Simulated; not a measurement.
Structure: a free-standing MoSi2N4-type monolayer of MoSi2P4, at its r2SCAN minimum. The sheet's in-plane cell has a = 3.465 Å, b = 3.465 Å (γ = 120.0°), and its outermost atoms lie 9.29 Å apart along the normal. Mo is surrounded by 6 P at 2.45 Å; P is surrounded by 1 Si at 2.23 Å and 3 Mo at 2.45 Å; Si is surrounded by 4 P at 2.23–2.24 Å; P is surrounded by 3 Si at 2.24 Å.

The questions ask for values computed with a plane-wave code on this geometry. Simulation only: non-magnetic, and no claim that this is the phase found in nature.

Given (12×12×1 mesh): The PBE gap is direct at K: 0.67 eV.

**Question.** What does PBE+SOC give for the gap (12×12×1 mesh)?

**Answer.** PBE+SOC gives a direct gap of 0.60 eV at K. The gap differs by -0.07 eV from PBE's.

**Question.** Estimate the gap with r2SCAN on 12×12×1.

**Answer.** The r2SCAN gap is direct at K: 0.74 eV. The gap differs by +0.07 eV from PBE's.

**Question.** How does the gap change from PBE to HSE06 (6×6×1)?

**Answer.** The HSE06 gap is direct at K: 0.96 eV. The gap differs by +0.29 eV from PBE's.

**Question.** Estimate the gap with PBE0 on 6×6×1.

**Answer.** PBE0 gives a direct gap of 1.55 eV at K. The gap differs by +0.88 eV from PBE's.

**Question.** Roughly how does the cost of the PBE+SOC run (12×12×1) compare with r2SCAN's (12×12×1)?

**Answer.** About 2.7 times as much (90 core-seconds against 30 core-seconds, on 4 threads of AMD EPYC 9R45 96-Core Processor (Zen 5) (shared host)).

Only the levels marked +SOC include spin-orbit coupling.

The meshes of the hybrids are coarse, so their gaps aren't converged to the digits shown.
